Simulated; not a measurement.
# Structures of CuH3: which is lowest?

Plane-wave DFT with scalar-relativistic PAW potentials, cutoff 420 eV, Γ-centred meshes chosen by cell and gap, Gaussian smearing with energies taken to zero width. Every cell was relaxed (cell and atoms) in a run of its own, within the symmetry of its start. Functional: PBE.

Relaxed structures (starts from databases or built by putting these elements on another compound's sites):
A. P4/mmm, 4 atoms in the computed cell, a = 2.785 Å, c = 2.744 Å; sites (symmetry × multiplicity) Cu 4/mmm × 1, H 4/mmm × 1 + mmm. × 2; start: built
B. Fm-3m, 4 atoms in the computed cell, a = 4.490 Å; sites (symmetry × multiplicity) Cu m-3m × 4, H -43m × 8 + m-3m × 4; start: built

Question: Rank them by energy. Could pressure change the order?

Answer:
| structure | group | E − E(lowest) (meV/atom) | V (Å³/atom) | gap on mesh (eV) |
| --- | --- | --- | --- | --- |
| A | P4/mmm | 0.0 | 5.32 | 0.00 |
| B | Fm-3m | 243 | 5.66 | 0.00 |

A is lowest, 243 meV/atom under B. The lowest is also the densest of these, so pressure wouldn't bring one of the others in at first order. Other structures may lie lower than all of these, and vibrations aren't counted.

Of two timed runs behind this (PBE cell relaxation; inputs of 4 atoms), the shorter needed 16 s of wall time and the longer 33 s, on one thread of Arm Neoverse V2 or Intel Xeon 6975P-C (Granite Rapids). The hosts were shared, so the times are rough. The program was a development build.
